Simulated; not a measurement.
Level of theory: DFT PBE, scalar-relativistic, plane waves, PAW. All cells share a 420 eV cutoff and Γ-centred k meshes spaced at most about 0.3 Å⁻¹ (about 0.25 or finer for metals, 2π included). No spin polarisation.

Each guess is relaxed in cell and atoms at zero pressure, on a coarse mesh first where it starts far from rest and then on a converged one. The steps can't lower the symmetry of the start, but it can rise. Energies are static (0 K, no zero-point motion).

Two unrelaxed guesses for La₃F:

Guess 1.

```cif
data_structure
_symmetry_space_group_name_H-M 'Fm-3m'
_symmetry_Int_Tables_number 225
_cell_length_a 7.5237
_cell_length_b 7.5237
_cell_length_c 7.5237
_cell_angle_alpha 90.000
_cell_angle_beta 90.000
_cell_angle_gamma 90.000
_cell_volume 425.89
loop_
_atom_site_label
_atom_site_type_symbol
_atom_site_symmetry_multiplicity
_atom_site_Wyckoff_symbol
_atom_site_fract_x
_atom_site_fract_y
_atom_site_fract_z
_atom_site_occupancy
La1 La 8 c 0.25000 0.75000 0.75000 1
La2 La 4 b 0.50000 0.00000 0.00000 1
F1 F 4 a 0.00000 0.00000 0.00000 1
```

Guess 2.

```cif
data_structure
_symmetry_space_group_name_H-M 'Pm-3n'
_symmetry_Int_Tables_number 223
_cell_length_a 6.0847
_cell_length_b 6.0847
_cell_length_c 6.0847
_cell_angle_alpha 90.000
_cell_angle_beta 90.000
_cell_angle_gamma 90.000
_cell_volume 225.28
loop_
_atom_site_label
_atom_site_type_symbol
_atom_site_symmetry_multiplicity
_atom_site_Wyckoff_symbol
_atom_site_fract_x
_atom_site_fract_y
_atom_site_fract_z
_atom_site_occupancy
La1 La 6 d 0.00000 0.25000 0.50000 1
F1 F 2 a 0.50000 0.50000 0.50000 1
```

Question: Do they relax into the same structure? If not, which is lower?

Answer: No. Guess 2 ends lower, by 142 meV/atom. Guess 1: Fm-3m at 26.6 Å³/atom → Fm-3m (BiF3 (D0_3) type) at 28.1 Å³/atom; Guess 2: Pm-3n at 28.2 Å³/atom → Pm-3n at 30.4 Å³/atom. Counting La atoms around F (those within 1.25 times the shortest such distance or 1.15 times the sum of covalent radii, 1.27 where that leaves under three; a plus sign parts nearer from farther groups; the shortest distance is added where it exceeds 1.18 times the sum of covalent radii), the end of guess 1 has F 8+6 from 3.3 Å and the end of guess 2 has F 12 from 3.5 Å. End of guess 1. Conventional cell: a = 7.659 Å. La on a site of symmetry -43m has 4 F at 3.32 Å, 4 La at 3.32 Å and 6 La at 3.83 Å; La on a site of symmetry m-3m is surrounded by 8 La at 3.32 Å and 6 F at 3.83 Å; F is surrounded by 8 La at 3.32 Å and 6 La at 3.83 Å. End of guess 2. Conventional cell: a = 6.244 Å. Around La lie 2 La at 3.12 Å, 4 F at 3.49 Å and 8 La at 3.82 Å; F has 12 La at 3.49 Å.

Ends held by symmetry can be saddle points. Neither end is the lowest form computed: that has the anti-ReO3 type, space group Pm-3m (No. 221) and lies 286 meV/atom below the better end. Some candidate types were left out of the draw beforehand, so a known form may be missing.
